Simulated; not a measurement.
Vibrational response of TiGe at 30 GPa

Computed with an electronic-structure code, DFT LDA, scalar-relativistic, plane waves, PAW. Settings: 420 eV plane-wave cutoff, Γ-centred 12×12×12 mesh, Gaussian smearing of 0.01 eV. No spin polarisation. Phonons by linear response, acoustic sum rule imposed.

The cell, relaxed at 30 GPa:
```
CELL_PARAMETERS angstrom
0.00000 2.60945 2.60945
2.60945 0.00000 2.60945
2.60945 2.60945 0.00000
ATOMIC_POSITIONS crystal
Ti 0.00000 0.00000 0.00000
Ge 0.25000 0.25000 0.25000
```

The cell was built by swapping an element in a database structure (itself possibly hypothetical) and relaxing; it need not be the stable form of this composition. In a metal, frequencies and elastic constants depend on the k mesh and the smearing, soft modes and shear constants most.

Optical modes at Γ; i marks an imaginary frequency:
```
frequency (meV) degeneracy
           45.5           3
```

All 3 optical modes at Γ are real: no displacement of atoms at fixed cell lowers the energy to second order. Strains and modes at other wave vectors aren't tested by this run.

Timing: the LDA phonon run behind this took 25 s of wall time on one thread (processor not recorded). The program was a development build.
